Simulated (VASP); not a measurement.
Wanted: the native input for a VASP 6.6.1 run.

- Task: work function
- Functional: PBE
- Potentials or basis: VASP PAW PBE potentials, release 64 (Ca_sv, O)
- Cutoff: 700 eV
- k mesh: 8 × 8 × 1
- Occupations: gaussian, width 0.03 eV
- Spin: no spin polarisation
- Dipole correction: yes
- Further INCAR settings: ALGO = Normal; EDIFF = 1e-07

The structure of CaO lies in POSCAR:

```
CaO                                     
1.0
    3.4204027700      0.0000000000      0.0000000000
    0.0000000000      3.4204027700      0.0000000000
    0.0000000000      0.0000000000     21.2557700000
  Ca              O             
     4     4
Direct
     0.0000000000000000    0.0000000000000000    0.3307453103139380
     0.5000000000000000    0.5000000000000000    0.4429374017157738
     0.0000000000000000    0.0000000000000000    0.5570625982842261
     0.5000000000000000    0.5000000000000000    0.6692546896860621
     0.5000000000000000    0.5000000000000000    0.3316037787589500
     0.0000000000000000    0.0000000000000000    0.4423754856799617
     0.5000000000000000    0.5000000000000000    0.5576245143200382
     0.0000000000000000    0.0000000000000000    0.6683962212410501
```

The cell was built by a generator and needn't be a form met in nature.

The input as run:

INCAR

```
SYSTEM = CaO
  ALGO = Normal
  DIPOL = 0.5 0.5 0.500
  EDIFF = 1E-7
  ENCUT = 700
  GGA = PE
  IDIPOL = 3
  ISIF = 2
  ISMEAR = 0
  KPAR = 2
  LASPH = .True.
  LCHARG = .True.
  LDIPOL = .True.
  LREAL = .False.
  LVACPOTAV = .True.
  LVHAR = .True.
  LWAVE = .False.
  NELM = 80
  PREC = Accurate
  SIGMA = 0.03
```

KPOINTS

```
k-points
0
Gamma
  8 8 1
  0 0 0
```

Potentials or basis: VASP PAW PBE potentials, release 64 (Ca_sv, O).

Launch:

```sh
$ cat potpaw_PBE.64/Ca_sv/POTCAR potpaw_PBE.64/O/POTCAR > POTCAR
$ mpirun -np 2 vasp_std > vasp.out
```

It gave:

```
Largest force                          : 0.007 eV/Å
Band gap on the k mesh                 : 2.87 eV, direct
Ionisation potential of the upper face : 4.04 eV
```

It took 6.3 min on 2 MPI ranks on AMD EPYC 7R43 64-Core Processor (Zen 3), on a shared host, peak memory 0.49 GiB a rank.
